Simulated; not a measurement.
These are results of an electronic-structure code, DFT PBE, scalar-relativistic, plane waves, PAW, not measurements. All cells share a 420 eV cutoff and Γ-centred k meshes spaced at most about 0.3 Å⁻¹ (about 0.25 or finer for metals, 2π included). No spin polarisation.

Each guess is relaxed in cell and atoms at zero pressure, on a coarse mesh first where it starts far from rest and then on a converged one. The steps can't lower the symmetry of the start, but it can rise. Energies are static (0 K, no zero-point motion).

Two unrelaxed guesses for Ge2Sb2Se:

A.

```cif
data_structure
_symmetry_space_group_name_H-M 'P-3m1'
_symmetry_Int_Tables_number 164
_cell_length_a 4.5227
_cell_length_b 4.5227
_cell_length_c 7.5296
_cell_angle_alpha 90.000
_cell_angle_beta 90.000
_cell_angle_gamma 120.000
_cell_volume 133.38
loop_
_atom_site_label
_atom_site_type_symbol
_atom_site_symmetry_multiplicity
_atom_site_Wyckoff_symbol
_atom_site_fract_x
_atom_site_fract_y
_atom_site_fract_z
_atom_site_occupancy
Ge1 Ge 2 d 0.33333 0.66667 0.25490 1
Sb1 Sb 2 d 0.33333 0.66667 0.63361 1
Se1 Se 1 a 0.00000 0.00000 0.00000 1
```

B.

```cif
data_structure
_symmetry_space_group_name_H-M 'I4/mmm'
_symmetry_Int_Tables_number 139
_cell_length_a 4.6524
_cell_length_b 4.6524
_cell_length_c 11.4960
_cell_angle_alpha 90.000
_cell_angle_beta 90.000
_cell_angle_gamma 90.000
_cell_volume 248.83
loop_
_atom_site_label
_atom_site_type_symbol
_atom_site_symmetry_multiplicity
_atom_site_Wyckoff_symbol
_atom_site_fract_x
_atom_site_fract_y
_atom_site_fract_z
_atom_site_occupancy
Ge1 Ge 4 d 0.00000 0.50000 0.25000 1
Sb1 Sb 4 e 0.00000 0.00000 0.37486 1
Se1 Se 2 a 0.00000 0.00000 0.00000 1
```

Problem. Do they relax into the same structure? If not, which is lower?

Solution. No. A ends lower, by 138 meV/atom. A: P-3m1 at 26.7 Å³/atom → P-3m1 at 24.8 Å³/atom; B: I4/mmm at 24.9 Å³/atom → I4/mmm at 26.2 Å³/atom. Counting Ge or Sb atoms around Se (for each partner element, those within 1.25 times its shortest distance or 1.15 times the sum of covalent radii, where it is the nearest in units of that sum or under 1.3; the shortest distance is added where it exceeds 1.18 times the sum of covalent radii), the end of A has Se 6 from 2.9 Å and the end of B has Se 2. The end of B holds Sb–Sb pairs (shortest 2.94 Å); in the end of A the shortest Sb–Sb distance is 3.13 Å, near bonding range too. End of A. Conventional cell: a = 4.013 Å, c = 8.899 Å. Ge has 3 Se at 2.86 Å and 3 Sb at 2.89 Å; around Sb lie 3 Ge at 2.89 Å and 3 Sb at 3.13 Å; around Se lie 6 Ge at 2.86 Å. End of B. Conventional cell: a = 5.462 Å, c = 8.793 Å. Ge has 4 Sb at 2.83 Å; Sb is surrounded by 4 Ge at 2.83 Å, 1 Se at 2.93 Å and 1 Sb at 2.94 Å; around Se lie 2 Sb at 2.93 Å.

Ends held by symmetry can be saddle points. Neither end is the lowest form computed: that has space group Cmc2_1 (No. 36) and lies 93 meV/atom below the better end. Even the lowest of the cells shown lies +0.10 eV/atom against the elements. These runs have no spin–orbit coupling, which can matter for Sb. Some types were kept out of the candidates beforehand, so the set may lack a known form.
